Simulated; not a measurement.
System: YN (rock salt type), 2 atoms in the cell.

```yaml
crystal:
  lattice:
    - [0.00000, 2.46000, 2.46000]
    - [2.46000, 0.00000, 2.46000]
    - [2.46000, 2.46000, 0.00000]
  atoms:
    - { symbol: Y, position: [0.00000, 0.00000, 0.00000] }
    - { symbol: N, position: [0.50000, 0.50000, 0.50000] }
```
Lattice in Å, positions in fractions of it.

Level of theory: r²SCAN, all-electron LAPW, point nucleus.

k-mesh 6×6×6 Γ-centred; Fermi–Dirac smearing of 0.02 eV; no spin polarisation.

Problem. How large is the gap on this mesh, is it direct, and where do the band edges lie (fractions of the reciprocal vectors of this cell)?

Solution. 0.60 eV, indirect from (0.000, 0.000, 0.000) to (0.000, -0.500, -0.500); the smallest direct gap is 1.01 eV.

Problem. List the levels near the gap at (0.000, 0.000, 0.000), (0.000, 0.000, 0.333), (0.000, 0.000, -0.500), (0.000, 0.167, 0.333), (0.000, 0.333, -0.333), (0.000, -0.500, -0.500), in eV from the top of the valence band (v1 is the highest filled band, c1 the lowest empty one).

Solution. 
```csv
k,v4,v3,v2,v1,c1,c2,c3
"(0.000, 0.000, 0.000)",-13.62,0.00,0.00,0.00,3.52,3.52,3.52
"(0.000, 0.000, 0.333)",-12.36,-3.24,-1.84,-1.84,4.69,5.68,5.68
"(0.000, 0.000, -0.500)",-11.94,-4.01,-2.25,-2.25,6.13,6.75,6.75
"(0.000, 0.167, 0.333)",-12.69,-2.82,-1.35,-1.05,2.73,6.23,6.34
"(0.000, 0.333, -0.333)",-12.57,-2.73,-1.70,-1.62,4.00,6.02,6.83
"(0.000, -0.500, -0.500)",-13.23,-1.56,-0.42,-0.42,0.60,7.20,7.58
```

A gap read on the mesh is an upper bound of this method's gap, since the mesh can miss a band edge. Spin–orbit coupling is left out; with heavy elements it can shift the gap and split levels by tenths of an eV. Semilocal functionals give gaps that mostly lie well below measured ones.
